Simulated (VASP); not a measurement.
Runs of VASP 6.6.1 on NiP. Symmetry: F-43m, No. 216, cubic system. The conventional cell has a = 5.035 Å, b = 5.035 Å, c = 5.035 Å, α = 90.00°, β = 90.00°, γ = 90.00°. Ni (site symmetry -43m) is surrounded by 4 P at 2.18 Å. Around P (site symmetry -43m) lie 4 Ni at 2.18 Å. The cell was built by a generator and needn't be a form met in nature.

| task | level | potentials or basis | spin | U | cell | k mesh | cutoff (eV) | smearing | gap on the mesh (eV) | pressure (GPa) | moment (μB) | relaxed volume (Å³/atom) |
| --- | --- | --- | --- | --- | --- | --- | --- | --- | --- | --- | --- | --- |
| relaxation of cell and atoms | revPBE+D3+U | VASP PAW PBE potentials, release 64 (Ni, P) | collinear, ferromagnetic start | Ni d U = 8 eV | relaxed | 9 × 9 × 9 | 600 | gaussian 0.05 eV | none | -0.1 | 0.00 | (b) |
| relaxation of cell and atoms | revTPSS | VASP PAW PBE potentials, release 64 (Ni, P) | collinear, ferromagnetic start | - | relaxed | 9 × 9 × 9 | 600 | gaussian 0.05 eV | none | 0.0 | 0.00 | 15.49 |
| phonons | r2SCAN | VASP PAW PBE potentials, release 64 (Ni, P) | collinear, ferromagnetic start | - | relaxed | 7 × 7 × 7 | 600 | gaussian 0.05 eV | - | - | 0.00 | - |
| relaxation of cell and atoms | RPBE | VASP PAW PBE potentials, release 64 (Ni, P) | collinear, ferromagnetic start | - | relaxed | 9 × 9 × 9 | 600 | gaussian 0.05 eV | none | 0.0 | 0.00 | 16.39 |
| core levels | r2SCAN+U | VASP PAW PBE potentials, release 64 (Ni, P_h) | collinear, zero start | Ni d U = 3.5 eV | as given | 9 × 9 × 9 | 900 | gaussian 0.1 eV | none | -6.3 | 0.00 | - |
| relaxation of cell and atoms | r2SCAN | VASP PAW PBE potentials, release 64 (Ni, P) | collinear, ferromagnetic start | - | relaxed | 9 × 9 × 9 | 600 | gaussian 0.05 eV | none | 0.0 | 0.00 | 15.58 |
| relaxation of cell and atoms | PBE | VASP PAW PBE potentials, release 64 (Ni, P) | collinear, ferromagnetic start | - | relaxed | 9 × 9 × 9 | 600 | gaussian 0.05 eV | none | 0.0 | 0.00 | 15.99 |
| single point | PBE | VASP PAW PBE potentials, release 64 (Ni, P) | collinear, ferromagnetic start | - | as given | 9 × 9 × 9 | 520 | fermi-dirac 0.05 eV | none | (a) | 0.00 | - |

Estimate the missing entries.

(a) 0.3; (b) 14.17.

Caveats: the PAW data sets were made with another functional, which shifts forces and pressure a little (some runs); the U is typed as a test and isn't derived for this compound (some runs); pairwise dispersion overbinds metals, which lowers pressure and volume (some runs).

A k mesh can miss the band edges.

A gap of «none» marks a metal or a gap under the smearing width.

Not every run made on this cell is shown here.

Run times: 8 timed runs behind this took 39 s to 12 min of wall time each (median 2.2 min), on one MPI rank of Intel Xeon Platinum 8488C (Sapphire Rapids). For example: PBE single point (2 atoms), 39 s; PBE cell relaxation (2 atoms), 58 s; RPBE cell relaxation (2 atoms), 74 s; r2SCAN cell relaxation (2 atoms), 3.4 min; revTPSS cell relaxation (2 atoms), 3.9 min; r2SCAN phonon run, 12 min. Launch command: `mpirun -np 1 vasp_std > vasp.out`. This isn't a like-for-like benchmark. The hosts were shared, so the times are rough.
